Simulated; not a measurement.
The cell is Ba₂HfTiO₆ on the sites of tetragonal BaTiO3 (relaxed group Pmm2); cell and atoms were relaxed with r2SCAN. Space group Pmm2 (No. 25), orthorhombic; conventional cell a = 4.099 Å, b = 8.112 Å, c = 4.158 Å, 13.83 Å³ an atom. Ba is surrounded by 12 O at 2.82–2.98 Å; Ti is surrounded by 6 O at 1.82–2.34 Å; O is surrounded by 2 Ti at 2.06 Å and 4 Ba at 2.82–2.90 Å; O is surrounded by 1 Ti at 1.96 Å and 1 Hf at 2.11 Å and 4 Ba at 2.86–2.98 Å; O is surrounded by 2 Ti at 1.82–2.34 Å and 4 Ba at 2.84 Å; Hf is surrounded by 6 O at 2.05–2.11 Å; O is surrounded by 2 Hf at 2.05 Å and 4 Ba at 2.92–2.98 Å; O is surrounded by 2 Hf at 2.07–2.09 Å and 4 Ba at 2.93 Å.

```
Ba Ti O Hf
1.0
     4.09932    0.00000    0.00000
     0.00000    8.11165    0.00000
     0.00000    0.00000    4.15767
Ba Ti O Hf
2 1 6 1
Direct
  0.50000 0.24187 0.41837
  0.50000 0.75813 0.41837
  0.00000 0.00000 0.89324
  0.50000 0.00000 0.93236
  0.00000 0.23996 0.93837
  0.00000 0.00000 0.45645
  0.50000 0.50000 0.92856
  0.00000 0.76004 0.93837
  0.00000 0.50000 0.42938
  0.00000 0.50000 0.92653
```

The questions ask for values computed with an electronic-structure code on this geometry. All values are calculated for a non-magnetic cell, which may be hypothetical.

Given (6×4×6 mesh): With PBE the valence top lies at U and the conduction bottom at Y–Γ (0.70 of the way from Y), 2.48 eV higher; the smallest vertical gap, at Γ, is 2.76 eV.

(1) What does PBE+SOC give for the gap (6×4×6 mesh)?

(2) What does r2SCAN give for the gap (6×4×6 mesh)?

(3) Estimate the gap with HSE06 on 4×2×4.

(4) How does the gap change from PBE to PBE0 (4×2×4)?

Answers

(1) With PBE+SOC the valence top lies at U and the conduction bottom at Y–Γ (0.70 of the way from Y), 2.48 eV higher; the smallest vertical gap, at Γ, is 2.70 eV. The gap differs by 0.00 eV from PBE's.

(2) With r2SCAN the valence top lies at U and the conduction bottom at Y–Γ (0.50 of the way from Y), 2.84 eV higher; the smallest vertical gap, at Γ, is 3.13 eV. The gap differs by +0.36 eV from PBE's.

(3) The HSE06 gap is indirect, 3.95 eV (U to Y–Γ (0.70 of the way from Y)), below the direct gap of 4.27 eV at Γ. The gap differs by +1.47 eV from PBE's.

(4) PBE0 gives an indirect gap of 4.71 eV, from U to Y–Γ (0.70 of the way from Y); the least direct gap is 5.01 eV at Γ. The gap differs by +2.23 eV from PBE's.

Only the levels marked +SOC include spin-orbit coupling.

Where an edge lies off the special points, it is a point of the mesh or the k point where a search put PBE's edge or least direct gap, reused for the other functionals, whose own edges may lie a little apart.

The meshes of the hybrids are coarse, so their gaps aren't converged to the digits shown.

Time and hardware: 7 timed runs behind this (inputs of 10 atoms) took 23 s to 3.3 min of wall time each (median 60 s), on 2 threads of AMD EPYC 7R13 (Zen 3), plus one NVIDIA H100 GPU for 3 of the runs. Of these: PBE band structure, 34 s on 2 threads; r2SCAN single point, 39 s on 2 threads; PBE0 single point, 60 s on one NVIDIA H100 GPU, with 2 threads; HSE06 single point, 89 s on one NVIDIA H100 GPU, with 2 threads; r2SCAN relaxation, 3.2 min on 2 threads; PBE relaxation, 3.3 min on 2 threads. Launch command of the longest: `dft run input.yaml --threads 2 --pin off --max-ram 29491MiB --backend cpu --events-out ev --progress --plain --runs-dir out`. This isn't a like-for-like benchmark. The hosts were shared with other jobs. The program was a development build.
